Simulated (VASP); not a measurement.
Runs of VASP 6.6.1 on HoTe. The structure is cubic, space group Fm-3m (No. 225). The conventional cell has a = 6.072 Å, b = 6.072 Å, c = 6.072 Å, α = 90.00°, β = 90.00°, γ = 90.00°. Ho (site symmetry m-3m) has 6 Te at 3.04 Å as nearest neighbours. Around Te (site symmetry m-3m) lie 6 Ho at 3.04 Å. The cell comes from a database or a generator and needn't be the stable form of this composition.

```tsv
level	spin	U	fixed moment (μB)	gap on the mesh (eV)	pressure (GPa)	moment (μB)
PBEsol+U	collinear, ferromagnetic start	Ho f U = 4 eV	0	-	(b)	0.00
r2SCAN+U	collinear, ferromagnetic start	Ho f U = 3 eV	-	none	(a)	3.82
PBEsol+U	off	Ho f U = 4 eV	-	none	3.7	-
PBEsol+U	collinear, zero start	Ho f U = 8 eV	-	none	-0.4	4.05
```

Alike in all rows: task single point; potentials or basis VASP PAW PBE potentials, release 64 (Ho, Te); cell as given; k mesh 5 × 5 × 5; cutoff (eV) 520; smearing gaussian 0.05 eV.

Problem. Fill in the values left out.

Solution. (a) 2.5; (b) 2.8.

Caveats: the PAW data sets were made with another functional, which shifts forces and pressure a little; the magnetic or orbital state may not be the lowest (some runs); spin-orbit coupling is left out, which moves the levels of the heavy elements (some runs); the moment is held away from its start (some runs); the total moment is fixed, so each spin has its own Fermi level (some runs); U without spin polarisation on a metal has little footing (some runs).

A k mesh can miss the band edges, and the runs leave out spin-orbit coupling on Ho, Te.

A gap of «none» marks a metal or a gap under the smearing width.

Wall time of the runs with 2 atoms in the input: PBEsol+U single point (3 runs), 15 to 75 s each; r2SCAN+U single point, 62 s. They ran on one MPI rank of Intel Xeon 6975P-C (Granite Rapids). Launch command: `mpirun -np 1 vasp_std > vasp.out`. The times give a sense of scale, and aren't a controlled comparison. The hosts were shared with other jobs.
